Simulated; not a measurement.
# What a change of settings does to a run on Hg

The structure comes from a relaxation in the same program, started in the sc type. Whether it is a known phase or the ground state wasn't checked. The listed cell was then made from it by scaling, straining or moving an atom.

First run: DFT, PBE, all-electron LAPW, scalar-relativistic.

Command: `dft run input.yaml --threads 1 --pin off --max-ram 2048MiB --backend cpu --events-out ev --progress --plain --runs-dir out` The run took 7.4 s on 1 thread of Intel(R) Xeon(R) Platinum 8488C (Sapphire Rapids), on a shared host.

```yaml
crystal:
  lattice:
    - [3.1242367608, 0.0, 0.0]
    - [0.0, 3.1242367608, 0.0]
    - [0.0, 0.0, 3.1242367608]
  atoms:
    - { symbol: Hg, position: [0.0, 0.0, 0.0] }
kpoints:
  mp_grid: { grid: [12, 12, 12] }
scf:
  occupations: { method: fermi_dirac, width: 0.05 }
hamiltonian:
  xc: pbe
  pseudopotentials: { kind: all_electron, lapw: { basis_error: 0.00025 } }
output:
  forces: true
  stress: true
  eigenvalues: true
```

Result: converged; pressure -0.27 GPa; no gap on the k mesh; 6 SCF iterations.

Spin–orbit coupling is left out, though it moves levels of the heavy atoms by tenths of an eV or more.

The input is then changed:

```diff
@@ -11,5 +11,5 @@
   occupations: { method: fermi_dirac, width: 0.05 }
 hamiltonian:
-  xc: pbe
+  xc: r2scan
   pseudopotentials: { kind: all_electron, lapw: { basis_error: 0.00025 } }
 output:
```

Q: Predict the outcome of the changed run.

A: It converged; pressure -1.66 GPa; no gap on the k mesh; 6 SCF iterations.
